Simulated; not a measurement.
Level: RPBE, no spin polarisation; 420 eV; 5×4×3 Γ-centred mesh; fermi-dirac occupations (width 0.1 eV); the program, fixed geometry.

Computed maps in the lattice plane spanned by b (left to right, 4.85 Å, 15 points from zero) and c (bottom to top, 7.86 Å, 24 points from zero), 99° apart, at height 0.728 along a. The fields are smooth PAW ones with compensation charges, not the true ones near nuclei.

Valence density. Digits on a logarithmic scale: 0 up to 0.03 e/Å³, each further digit a factor of 1.6, 9 from 1.3 e/Å³ up:
```
631000011234678
631001223456798
531012344567787
420012446788765
200012456898754
100002346888643
000001245776532
000001245676531
000000246786420
000000246986410
000000146775300
000000024543100
000000012221000
332100000000012
553210000000135
864311000001357
865321110001469
754322210001357
543211110000245
221101000000123
100000000000001
000000000000001
210000000001223
420000000013455
```

Task: The cell is SiSnH8. Which atoms lie within 0.2 Å of this plane, and where (fractions of b and c)?

Result: H at (0.96, 0.30), H at (0.64, 0.57), H at (0.89, 0.93). The whole cell:
```
Sn Si H
1.0
     0.02513    4.45132   -0.03703
     4.32016   -2.20114    0.03553
    -0.16631    2.28701   -7.51906
Sn Si H
1 1 8
Direct
  0.92269 0.74999 0.76356
  0.12663 0.26875 0.23060
  0.98968 0.48242 0.80591
  0.31039 0.07227 0.68872
  0.00782 0.54719 0.20238
  0.72769 0.96158 0.30009
  0.75128 0.63634 0.57472
  0.69094 0.89016 0.93087
  0.23760 0.34862 0.41727
  0.35365 0.18115 0.06424
```

Origin: a cell with a point defect, so it need not be a known compound. Caveats: atoms or cell far from equilibrium.

Time and hardware: the run behind this (10 atoms in its input) took 1.8 min of wall time on 2 threads (processor not recorded). The program was a development build.
